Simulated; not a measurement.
# RbAg3S2: predicting SCF behaviour

We look at RbAg3S2: a generated cell with substituted elements and displaced atoms (not relaxed), with 12 atoms per cell.

```
CELL_PARAMETERS angstrom
0.01136 4.31795 -0.01171
7.81696 -2.13773 0.00281
3.39697 0.03159 -8.25366
ATOMIC_POSITIONS crystal
Rb 0.14241 0.26848 0.95785
Rb 0.86021 0.72788 0.04490
S 0.19987 0.38953 0.31873
S 0.80935 0.61196 0.68838
Ag 0.59022 0.19282 0.35032
Ag 0.40711 0.81219 0.65034
Ag 0.68741 0.37598 0.57053
Ag 0.31891 0.61820 0.42985
Ag 0.07061 0.11424 0.60525
Ag 0.93788 0.88854 0.40079
S 0.50808 0.03656 0.77202
S 0.47280 0.95045 0.23995
```

Numbers behind element symbols give the atom's place in this list.

These are results of DFT, PBEsol, PAW, plane waves, scalar-relativistic (development build ahead of 0.2.0), not measurements.

| Setting | Value |
| --- | --- |
| Plane-wave cutoff | 420 eV |
| k-point mesh | 4×3×2 (Γ-centred) |
| Occupations | Fermi–Dirac smearing, 0.03 eV |
| Spin | off |

The starting density is a sum of atomic densities corrected by a trained network, so it is already close to self-consistency.

Gaps of semilocal functionals run low against measured ones.

Default run: converged in 9 iterations, with a gap of 0.09 eV on the k-mesh. The search for lower states is off, and runs that name a mixer don't switch to direct minimisation.

Change to Anderson, β 0.2, history 12, no preconditioner (limit 80 iterations). Does it converge, and to what?

Converged in 9 iterations: the same free energy.

Change to fixed occupations (limit 80 iterations). Does it converge, and to what?

Converged in 9 iterations: free energy shifted by +0.1 meV/atom, zero-width estimate unchanged, forces change by up to 0.009 eV/Å.

Change to linear mixing, β 0.7, Kerker (limit 80 iterations). Does it converge, and to what?

Converged in 21 iterations: the same free energy.

Change to Anderson, β 0.8, history 8, no preconditioner (limit 80 iterations). Does it converge, and to what?

Converged in 10 iterations: the same free energy.

What happens with Anderson, β 0.5, history 12, no preconditioner (limit 80 iterations)?

Converged in 9 iterations: the same free energy.

Rank these settings by the iterations they needed, fewest first.
A. Anderson, β 0.2, history 12, no preconditioner
B. linear mixing, β 0.2, no preconditioner
C. Anderson, β 0.8, history 8, no preconditioner
D. linear mixing, β 0.7, Kerker

A (9), C (10), D (21), B (26).

Timing: 7 timed runs behind this (inputs of 12 atoms) needed 15 to 28 s of wall time each (median 16 s), on 2 threads of Arm Neoverse V2. Launch command: `dft run input.yaml --threads 2 --pin off --max-ram 5120MiB --backend cpu --events-out ev --progress --plain --runs-dir out`. The hosts were shared, so the times are rough.
